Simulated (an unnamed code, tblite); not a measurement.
# TiSeO with GFN1-xTB from a Python script

These are simulated results from tblite 0.8.0, not measurements. The cell was built from a prototype and was relaxed with r2SCAN in plane waves (unnamed code). It may be hypothetical. It is a single sheet, repeated along a and b, with vacuum along c. All runs are without spin polarisation.

The sheet's in-plane cell has a = 3.225 Å, b = 3.225 Å (γ = 120.0°), and its outermost atoms lie 2.46 Å apart along the normal. Ti has 3 O at 2.00 Å and 3 Se at 2.55 Å; O has 3 Ti at 2.00 Å; Se has 3 Ti at 2.55 Å.

tblite solves periodic systems at the zone centre alone, so the script builds a cluster of 3×3×1 conventional cells (27 atoms), which folds in a coarse mesh of k points.

Input script:

```python
import json
from ase import Atoms
from ase.build import make_supercell
from ase.units import Bohr, GPa, Hartree
from tblite.interface import Calculator

atoms = Atoms(['Ti', 'O', 'Se'],
              cell=[[3.224534, -0.0, 0.0], [-1.612267, 2.792528, -0.0], [0.0, -0.0, 29.724598]],
              scaled_positions=[[-0.0, -0.0, 0.314078], [0.333333, 0.666667, 0.338586], [0.666667, 0.333333, 0.255674]],
              pbc=True)
cluster = make_supercell(atoms, [[3, 0, 0], [0, 3, 0], [0, 0, 1]])
calc = Calculator('GFN1-xTB', cluster.numbers, cluster.positions / Bohr, lattice=cluster.cell[:] / Bohr, periodic=cluster.pbc)
calc.set('temperature', 0.02 / Hartree)
calc.set('max-iter', 150)
res = calc.singlepoint()
levels = res.get('orbital-energies') * Hartree
nv = round(res.get('orbital-occupations').sum() / 2)
cells = len(cluster) // len(atoms)
out = {'energy_per_cell': res.get('energy') * Hartree / cells, 'homo': levels[nv - 1], 'lumo': levels[nv],
       'stress': (-res.get('virial') * Hartree / cluster.get_volume() / GPa).tolist(), 'charges': res.get('charges')[:len(atoms)].tolist(), 'electrons': 2 * nv / cells}
json.dump(out, open('results.json', 'w'))
for key, value in out.items():
    print(key, value)
```

Command: `python run.py`.

The log:

```
------------------------------------------------------------
  cycle        total energy    energy error   density error
------------------------------------------------------------
      1     -74.66482180898  -7.4660578E+01   9.5557566E-01
      2     -43.58534083680   3.1079481E+01   1.9327529E+00
      3     -78.30059613416  -3.4715255E+01   7.4646643E-01
      4     -84.19220043802  -5.8916043E+00   3.2135809E-01
      5     -80.42582066948   3.7663798E+00   5.6516054E-01
      6     -84.87843123206  -4.4526106E+00   1.1226161E-01
      7     -84.94935168839  -7.0920456E-02   2.8789190E-02
      8     -84.94958665375  -2.3496536E-04   2.3166447E-02
      9     -84.95405544321  -4.4687895E-03   6.8162337E-03
     10     -84.95376887700   2.8656621E-04   5.9713010E-03
     11     -84.95380350567  -3.4628671E-05   7.8735429E-03
     12     -84.95410269767  -2.9919200E-04   4.1591477E-03
     13     -84.95424397553  -1.4127786E-04   1.2205380E-03
     14     -84.95424434350  -3.6796988E-07   7.1981346E-04
     15     -84.95424717105  -2.8275505E-06   5.9892840E-04
     16     -84.95425289556  -5.7245111E-06   2.2649122E-04
     17     -84.95425372381  -8.2824999E-07   1.0147394E-04
     18     -84.95425388310  -1.5929236E-07   4.8203299E-05
     19     -84.95425392355  -4.0442956E-08   1.6096599E-05
------------------------------------------------------------

energy_per_cell -256.8581108806407
homo -10.735710243177511
lumo -10.58963081641156
stress [[-0.6819277058133207, -3.1571178963223866e-06, 9.16421647367758e-06], [-3.1571178962411858e-06, -0.6819299774211803, -4.840462254239176e-06], [9.164216473703684e-06, -4.840462254235198e-06, -0.9797209680829579]]
charges [0.5933964363534842, -0.5250277381894313, -0.06832980357349523]
electrons 16.0
```

The cycle table is in hartree for the whole cluster, and the lines after it are in eV (the energy for one cell). The printed stress is in GPa and positive in compression, and the pressure is its mean diagonal, here averaged over the vacuum too.

GFN1-xTB gives a gap of 0.15 eV. On the same cell, plane-wave PBE (unnamed code, 12×12×1 k points and the special points) gives a gap of 0.17 eV and r2SCAN a gap of 0.31 eV; on shared hosts these took about 15 and 41 core-seconds on the 3-atom cell. Semilocal gaps usually lie below measured ones. xTB was fitted to molecules, so gaps, charges and pressures of solids can be far off, and the gap also depends on the size of the cluster.

xTB was fitted mostly to molecules, and a small cluster samples few k points, so gaps, pressures and kinks along a curve can be far from a solid's.

Spin-orbit coupling is left out.
